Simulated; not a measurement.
# Y/SnS2/Lu: current against voltage, part 2 of 4

Wanted: I(V) for Y/SnS2/Lu. The lower electrode is Y hcp(0001), the upper one Lu hcp(0001); the barrier is SnS2 1T layers (two layers in the relaxed core). In the first transport cell, after relaxation, the nearest pair of electrode and barrier is Y–S at 2.57 Å, along the normal, at the lower face and Lu–S at 2.52 Å, along the normal, at the upper one. All share a net of side 3.66 Å, which strains the lower electrode by +0.0 %, the upper one by +4.0 % and the barrier by -0.5 %, against typed lattice constants near PBE's. The first steps treat the bulk electrodes alone.

PBE+D3(BJ) DFT, plane waves, PAW files (the session's first sound run).

So far: Set-up; Layer spacing of the electrode, electrode Y hcp(0001); Layer spacing of the electrode, electrode Lu hcp(0001).

**4. Relaxation**

System of this step: Y/SnS2/Lu. The cell holds 14 atoms: 4 Y, 4 S, 2 Sn and 4 Lu. Cell: a = 3.660 Å, b = 3.660 Å, c = 47.142 Å, α = 90.0°, β = 90.0°, γ = 120.0°. Vacuum lies along c.

The starting distances are typed guesses, too rough for a quantity that is exponential in distance. A short slab in vacuum serves: only the barrier and the layers next to it are taken over, and later cells can add or drop layers in the barrier's middle. The dipole correction removes the field that unlike faces would set up across the vacuum. Dispersion is added because the sheets are held by van der Waals forces.

Input file input.yaml:

```yaml
crystal:
  lattice:
    - [3.66, 0.0, 0.0]
    - [-1.83, 3.1696529779, 0.0]
    - [0.0, 0.0, 47.1415653409]
  atoms:
    - { symbol: "Y", position: [0.33333333, 0.66666667, 0.1697016198] }
    - { symbol: "Y", position: [0.0, 0.0, 0.2298396314] }
    - { symbol: "Y", position: [0.33333333, 0.66666667, 0.2899776429] }
    - { symbol: "Y", position: [0.0, 0.0, 0.3501156544] }
    - { symbol: S, position: [0.0, 0.0, 0.4116324916] }
    - { symbol: Sn, position: [0.66666667, 0.33333333, 0.4430272913] }
    - { symbol: S, position: [0.33333333, 0.66666667, 0.474422091] }
    - { symbol: S, position: [0.0, 0.0, 0.5367874362] }
    - { symbol: Sn, position: [0.66666667, 0.33333333, 0.5681822359] }
    - { symbol: S, position: [0.33333333, 0.66666667, 0.5995770356] }
    - { symbol: Lu, position: [0.33333333, 0.66666667, 0.6610938728] }
    - { symbol: Lu, position: [0.66666667, 0.33333333, 0.7174953752] }
    - { symbol: Lu, position: [0.33333333, 0.66666667, 0.7738968777] }
    - { symbol: Lu, position: [0.66666667, 0.33333333, 0.8302983802] }
kpoints:
  mp_grid: { grid: [8, 8, 1] }
scf:
  occupations: { method: fermi_dirac, width: 0.1 }
  max_iter: 150
hamiltonian:
  xc: pbe
  dispersion: d3bj
efield:
  axis: 3
  dipole_correction: true
relax:
  f_tol: 0.04
  max_steps: 60
output:
  forces: true
```

Started as:

```
$ dft run input.yaml --threads 4 --pin off --max-ram 16384MiB --backend cpu --events-out ev --progress --plain --runs-dir out
```

Numbers of over 12 decimals in the logs are rounded to 6 here.

The log of the run:

```text
[...]
Crystal: 14 atoms, lattice volume = 546.886 Å³
Basis set: ecut = 420 eV, 10573 PW (Γ), exchange–correlation on 50×50×640 points (8 copies of the dense FFT grid, shifted against one another)
Bands: 118, of which v1, the nominal top of the filled ones, is band 98 counted from 1 (97 counted from 0)
Symmetry: 6 space group operations
[...]
k-points: 10 of 64 (time reversal used)
[...]
SCF iter   1: F=—  HF=-89987.599448 eV  |F-HF|=—  |Δ(HF+E_count)|=         —  Δρ=1.47e-2  dr2=3.51e2  ethr=1.77e-3  p=0.018 e·Å  D=6.03e-3 V/Å  ΔV_dip=-0.28 eV  dr2_dipole=4.69e2  V_vac-E_F(+/−)=3.23/3.53 eV  ⟨swp⟩=10.0  Hψ=5821  notcnv=0
efield: sawtooth ramp at fractional position 0.9500 (placed from the atoms, in the widest stretch of the axis that holds none; the zero of the levels goes with the place), width 0.1000; the density the first Hamiltonian is built on has a dipole p = 0.018 e·Å; the dipole correction subtracts the counter field D = 6.03e-3 V/Å, which shifts the + side's vacuum level by -0.28 eV against the − side's; the planar-averaged density in the ramp window peaks in size at 1.9e-4 e/Å³
[...]
SCF iter   2: F=—  HF=-89986.698171 eV  |F-HF|=—  |Δ(HF+E_count)|=   9.01e-1  Δρ=7.66e-3  dr2=6.71e1  ethr=1.77e-3  p=-0.038 e·Å  D=-1.26e-2 V/Å  ΔV_dip=0.59 eV  dr2_dipole=1.03e2  V_vac-E_F(+/−)=3.42/2.82 eV  ⟨swp⟩=4.4  Hψ=1748  notcnv=0
[...]
SCF iter   9: F=-89986.468795 eV  HF=-89986.468826 eV  |F-HF|=3.13e-5  |Δ(HF+E_count)|=   6.98e-7  Δρ=2.99e-5  dr2=1.90e-5  ethr=2.04e-8  p=-0.000 e·Å  D=-1.44e-5 V/Å  ΔV_dip=0.00 eV  dr2_dipole=5.23e-6  V_vac-E_F(+/−)=3.36/3.35 eV  ⟨swp⟩=4.8  Hψ=6895  notcnv=0
WARN: efield: at this solve's end the planar-averaged density reaches 7.56e-5 e/Å³ inside the ramp window [0.9288, 0.0712] (bound 1e-5 e/Å³); the window's nearer edge stands 4.64 Å from this solve's nearest atom along the axis. Its work functions, free energy, forces, stress, dipole, levels and responses can be off, and this figure does not tell by how much. A short vacuum, a low `basis.ecutwfc` or `basis.ecutrho_ratio` and negative occupations (`scf.occupations.method`) can put density there. See the manual's quickstart, § The vacuum guard
SCF 1 converged in 9 iterations: F = -89986.468795 eV  dr2 = 1.90e-5
[...]
relax step   1: F+E_penalty+E_count = -89986.46879467 eV  Δ(F+E_penalty+E_count) = +0.000e0 eV  max|allowed force component| = 1.721e0 eV/Å  Δτ_max = 0.0000 Å  (9 SCF iters, dr2 threshold 4.00e-5 eV, accepted)
[...]
SCF iter   1: F=—  HF=-89987.175257 eV  |F-HF|=—  |Δ(HF+E_count)|=         —  Δρ=7.07e-3  dr2=1.20e1  ethr=3.10e-3  p=-0.000 e·Å  D=-1.37e-5 V/Å  ΔV_dip=0.00 eV  dr2_dipole=4.53e-2  V_vac-E_F(+/−)=3.41/3.41 eV  ⟨swp⟩=7.0  Hψ=3413  notcnv=0
efield: sawtooth ramp at fractional position 0.9500 (handed on by an earlier solve), width 0.1000; the density the first Hamiltonian is built on has a dipole p = -0.000 e·Å; the dipole correction subtracts the counter field D = -1.37e-5 V/Å, which shifts the + side's vacuum level by +0.00 eV against the − side's; the planar-averaged density in the ramp window peaks in size at 5.9e-5 e/Å³
[...]
SCF iter   2: F=—  HF=-89986.967757 eV  |F-HF|=—  |Δ(HF+E_count)|=   2.08e-1  Δρ=4.11e-3  dr2=5.14e-1  ethr=3.10e-3  p=-0.001 e·Å  D=-2.17e-4 V/Å  ΔV_dip=0.01 eV  dr2_dipole=4.28e-2  V_vac-E_F(+/−)=3.26/3.25 eV  ⟨swp⟩=4.0  Hψ=1815  notcnv=0
[...]
SCF iter   7: F=-89986.929989 eV  HF=-89986.930037 eV  |F-HF|=4.85e-5  |Δ(HF+E_count)|=   1.65e-5  Δρ=6.54e-5  dr2=6.78e-5  ethr=5.10e-8  p=0.001 e·Å  D=2.92e-4 V/Å  ΔV_dip=-0.01 eV  dr2_dipole=2.93e-6  V_vac-E_F(+/−)=3.32/3.34 eV  ⟨swp⟩=5.2  Hψ=6886  notcnv=0
[...]
SCF 2 converged in 7 iterations: F = -89986.929989 eV  dr2 = 6.78e-5
relax step   2: F+E_penalty+E_count = -89986.92998878 eV  Δ(F+E_penalty+E_count) = -4.612e-1 eV  max|allowed force component| = 5.586e-1 eV/Å  Δτ_max = 0.1938 Å  (7 SCF iters, dr2 threshold 1.00e-4 eV, accepted)
SCF iter   1: F=—  HF=-89987.102989 eV  |F-HF|=—  |Δ(HF+E_count)|=         —  Δρ=9.20e-3  dr2=1.73e1  ethr=3.10e-3  p=0.001 e·Å  D=2.92e-4 V/Å  ΔV_dip=-0.01 eV  dr2_dipole=4.80e-3  V_vac-E_F(+/−)=3.34/3.36 eV  ⟨swp⟩=6.9  Hψ=4631  notcnv=0
[...]
SCF iter   9: F=-89986.810945 eV  HF=-89986.810949 eV  |F-HF|=3.88e-6  |Δ(HF+E_count)|=   8.59e-6  Δρ=2.26e-5  dr2=7.47e-6  ethr=9.95e-9  p=0.001 e·Å  D=2.53e-4 V/Å  ΔV_dip=-0.01 eV  dr2_dipole=6.80e-7  V_vac-E_F(+/−)=3.33/3.34 eV  ⟨swp⟩=5.0  Hψ=6695  notcnv=0
[...]
SCF 3 converged in 9 iterations: F = -89986.810945 eV  dr2 = 7.47e-6
[...]
relax step   3: F+E_penalty+E_count = -89986.81094483 eV  Δ(F+E_penalty+E_count) = +1.190e-1 eV  max|allowed force component| = 1.621e0 eV/Å  Δτ_max = 0.1943 Å  (9 SCF iters, dr2 threshold 1.95e-5 eV, rejected (line search))
[...]
relax step   4: F+E_penalty+E_count = -89987.00092138 eV  Δ(F+E_penalty+E_count) = -7.093e-2 eV  max|allowed force component| = 1.543e-1 eV/Å  Δτ_max = 0.0941 Å  (12 SCF iters, accepted)
[...]
relax step   5: F+E_penalty+E_count = -89987.01252610 eV  Δ(F+E_penalty+E_count) = -1.160e-2 eV  max|allowed force component| = 8.361e-2 eV/Å  Δτ_max = 0.0973 Å  (10 SCF iters, dr2 threshold 1.82e-6 eV, accepted)
[...]
SCF iter  11: F=-89987.015702 eV  HF=-89987.015702 eV  |F-HF|=4.45e-8  |Δ(HF+E_count)|=   4.30e-8  Δρ=1.29e-6  dr2=4.77e-8  ethr=5.10e-11  p=0.001 e·Å  D=3.29e-4 V/Å  ΔV_dip=-0.02 eV  dr2_dipole=9.22e-11  V_vac-E_F(+/−)=3.34/3.35 eV  ⟨swp⟩=6.1  Hψ=6003  notcnv=0
[...]
SCF 6 converged in 11 iterations: F = -89987.015702 eV  dr2 = 4.77e-8
relax step   6: F+E_penalty+E_count = -89987.01570186 eV  Δ(F+E_penalty+E_count) = -3.176e-3 eV  max|allowed force component| = 2.930e-2 eV/Å  Δτ_max = 0.0676 Å  (11 SCF iters, accepted)
SCF converged after 11 iterations
Free energy (F): -89987.015702 eV
[...]
Internal energy: -89986.397646 eV  (E = F + TS)
E sigma→0 (E₀):  -89986.706674 eV
Entropy (-TS):   -0.618056 eV (-44.147 meV/atom)
Fermi energy:    6.253754 eV
Dipole field:    D = 0.000322 V/Å  (p = 0.000972 e·Å, saw-weighted, corrected)
Work function:   Φ+ = 3.3350 eV   Φ− = 3.3501 eV
Levels:          The Fermi level and band energies are counted from a zero that moves with the ramp; work functions are not
Vacuum region:   at the solve's end the planar-averaged density reaches 3.73e-5 e/Å³ inside the ramp window [0.9288, 0.0712] (bound 1e-5 e/Å³)
[...]
--- Forces (eV/Å), atoms counted from 1 ---
  atom   1  Y      0.00000000     0.00000000     0.00261812
  atom   2  Y      0.00000000    -0.00000000     0.00440435
  atom   3  Y      0.00000000     0.00000000     0.00344783
  atom   4  Y     -0.00000000    -0.00000000    -0.02320938
  atom   5  S      0.00000000     0.00000000     0.02838423
  atom   6  Sn     0.00000000    -0.00000000     0.00093329
  atom   7  S      0.00000000    -0.00000000    -0.01261742
  atom   8  S      0.00000000     0.00000000     0.01186381
  atom   9  Sn     0.00000000     0.00000000     0.00042916
  atom  10  S      0.00000000    -0.00000000    -0.02929987
  atom  11  Lu    -0.00000000    -0.00000000     0.02657601
  atom  12  Lu     0.00000000     0.00000000    -0.00888189
  atom  13  Lu     0.00000000    -0.00000000    -0.00011862
  atom  14  Lu     0.00000000     0.00000000    -0.00449666
  max |Σ_I F_I| component: 3.30e-5 eV/Å
--- Relaxed structure (6 steps of the walk, 5 accepted, 0 SCFs on fresh bases) ---
  F+E_penalty+E_count = -89987.01570186 eV   max|allowed force component| = 2.930e-2 eV/Å
  atoms:
    - { symbol: Y, position: [0.333333, 0.666667, 0.177283] }
    - { symbol: Y, position: [-1.0517337728900698e-17, 2.0407912507331977e-17, 0.235358] }
    - { symbol: Y, position: [0.333333, 0.666667, 0.295029] }
    - { symbol: Y, position: [-1.2046165874541886e-17, 1.997110446572021e-17, 0.354840] }
    - { symbol: S, position: [-2.5543716959241908e-17, 1.611466129866307e-17, 0.409350] }
    - { symbol: Sn, position: [0.666667, 0.333333, 0.444629] }
    - { symbol: S, position: [0.333333, 0.666667, 0.475819] }
    - { symbol: S, position: [-2.3321597944795522e-17, 1.6749552445647747e-17, 0.535659] }
    - { symbol: Sn, position: [0.666667, 0.333333, 0.566856] }
    - { symbol: S, position: [0.333333, 0.666667, 0.602203] }
    - { symbol: Lu, position: [0.333333, 0.666667, 0.655756] }
    - { symbol: Lu, position: [0.666667, 0.333333, 0.712199] }
    - { symbol: Lu, position: [0.333333, 0.666667, 0.768043] }
    - { symbol: Lu, position: [0.666667, 0.333333, 0.823023] }
```

Elapsed: 2.4 min, on 4 threads of Arm Neoverse V1, shared host; peak memory 1.8 GiB.

Relaxation path:

```tsv
step	energy less that of the first step (eV)	largest force component (eV/Å)
1	0.0000	1.7207
2	-0.4612	0.5586
3	-0.3422	1.6207
4	-0.5321	0.1543
5	-0.5437	0.0836
6	-0.5469	0.0293
```

Relaxation step 3 was tried and not accepted.

The run keeps the 6 symmetry operations that it works with, so distortions that break them were not tested.

The atoms that moved most (Å):

```tsv
atom	dx	dy	dz	length
Y1	0.000	0.000	0.357	0.357
Lu14	0.000	0.000	-0.343	0.343
Lu13	0.000	0.000	-0.276	0.276
Y2	0.000	0.000	0.260	0.260
Lu11	0.000	0.000	-0.252	0.252
Lu12	0.000	0.000	-0.250	0.250
Y3	0.000	0.000	0.238	0.238
Y4	0.000	0.000	0.223	0.223
```

Final coordinates:

```cif
data_structure
_symmetry_space_group_name_H-M 'P 1'
_symmetry_Int_Tables_number 1
_cell_length_a 3.6600
_cell_length_b 3.6600
_cell_length_c 47.1416
_cell_angle_alpha 90.000
_cell_angle_beta 90.000
_cell_angle_gamma 120.000
_cell_volume 546.89
loop_
_atom_site_label
_atom_site_type_symbol
_atom_site_fract_x
_atom_site_fract_y
_atom_site_fract_z
_atom_site_occupancy
Y1 Y 0.33333 0.66667 0.17728 1
Y2 Y 0.00000 0.00000 0.23536 1
Y3 Y 0.33333 0.66667 0.29503 1
Y4 Y 0.00000 0.00000 0.35484 1
S5 S 0.00000 0.00000 0.40935 1
Sn6 Sn 0.66667 0.33333 0.44463 1
S7 S 0.33333 0.66667 0.47582 1
S8 S 0.00000 0.00000 0.53566 1
Sn9 Sn 0.66667 0.33333 0.56686 1
S10 S 0.33333 0.66667 0.60220 1
Lu11 Lu 0.33333 0.66667 0.65576 1
Lu12 Lu 0.66667 0.33333 0.71220 1
Lu13 Lu 0.33333 0.66667 0.76804 1
Lu14 Lu 0.66667 0.33333 0.82302 1
```

This step gave:

| Property | Result |
| --- | --- |
| free energy | -89987.0157 eV |
| Fermi energy | 6.254 eV |

The largest force component on a free atom ends at 0.029 eV/Å. At one or more of this run's solves the program warned of density in the dipole ramp over its bound, where dipole, forces and levels can be off.

[end of part 2 of 4]

[Logs are printed without paths, hosts, clocks, repeated set-up lines and the standing remarks that a program may print on its own settings, such as how far it seeks lower states.]

[Hosts, paths, dates, database ids (printed as entryN), source tags and the programs' standing remarks are cut or masked in the printed files.]
